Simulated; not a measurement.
Na₃Bi in the BiF3 structure was relaxed with 5 functionals in a plane-wave code, cell and atoms free, the symmetry of the start kept (meshes: PBE 6×6×6, r2SCAN 6×6×6, PBEsol 6×6×6, LDA 6×6×6, HSE06 4×4×4). No spin polarisation. The prototype was imposed, so other structures may be more stable.

The PBEsol result:
```cif
data_structure
_symmetry_space_group_name_H-M 'Fm-3m'
_symmetry_Int_Tables_number 225
_cell_length_a 7.5988
_cell_length_b 7.5988
_cell_length_c 7.5988
_cell_angle_alpha 90.000
_cell_angle_beta 90.000
_cell_angle_gamma 90.000
_cell_volume 438.76
loop_
_atom_site_label
_atom_site_type_symbol
_atom_site_symmetry_multiplicity
_atom_site_Wyckoff_symbol
_atom_site_fract_x
_atom_site_fract_y
_atom_site_fract_z
_atom_site_occupancy
Na1 Na 8 c 0.25000 0.75000 0.75000 1
Na2 Na 4 b 0.50000 0.00000 0.00000 1
Bi1 Bi 4 a 0.00000 0.00000 0.00000 1
```

It is cubic, Fm-3m (No. 225); conventional cell a = 7.599 Å, 27.42 Å³ an atom. Na has 4 Na at 3.29 Å and 4 Bi at 3.29 Å; Na has 8 Na at 3.29 Å and 6 Bi at 3.80 Å; Bi has 14 Na at 3.29–3.80 Å.

Problem. What lattice does LDA give?

Solution. a = 7.446 Å; the volume differs by -5.9 % from PBEsol's. Na is surrounded by 4 Na at 3.22 Å and 4 Bi at 3.22 Å; Na is surrounded by 8 Na at 3.22 Å and 6 Bi at 3.72 Å; Bi is surrounded by 14 Na at 3.22–3.72 Å.

Problem. How does the cell change with r2SCAN?

Solution. a = 7.604 Å; the volume differs by +0.2 % from PBEsol's. Na has 4 Na at 3.29 Å and 4 Bi at 3.29 Å; Na has 8 Na at 3.29 Å and 6 Bi at 3.80 Å; Bi has 14 Na at 3.29–3.80 Å.

Problem. Held at the r2SCAN cell, what mean stress do LDA and PBE find, and does its sign point to their own minimum?

Solution. Yes. LDA -1.29 GPa, and its relaxed volume is -6.1 % from r2SCAN's; PBE +0.75 GPa, and its relaxed volume is +3.6 % from r2SCAN's. Compression counts positive, so a positive stress asks for a larger cell.

Wall time of the runs with 4 atoms in the input: LDA single point, 1.9 s; PBE band structure, 3.2 s; PBEsol relaxation, 4.3 s; LDA relaxation, 5 s; PBE relaxation, 6.7 s; r2SCAN relaxation, 16 s; HSE06 relaxation, 74 s. They ran on 2 threads of Arm Neoverse V1. Launch command: `dft run input.yaml --threads 2 --pin off --max-ram 2211MiB --backend cpu --events-out ev --progress --plain --runs-dir out`. This isn't a like-for-like benchmark. The hosts were shared with other jobs. The program was a development build.
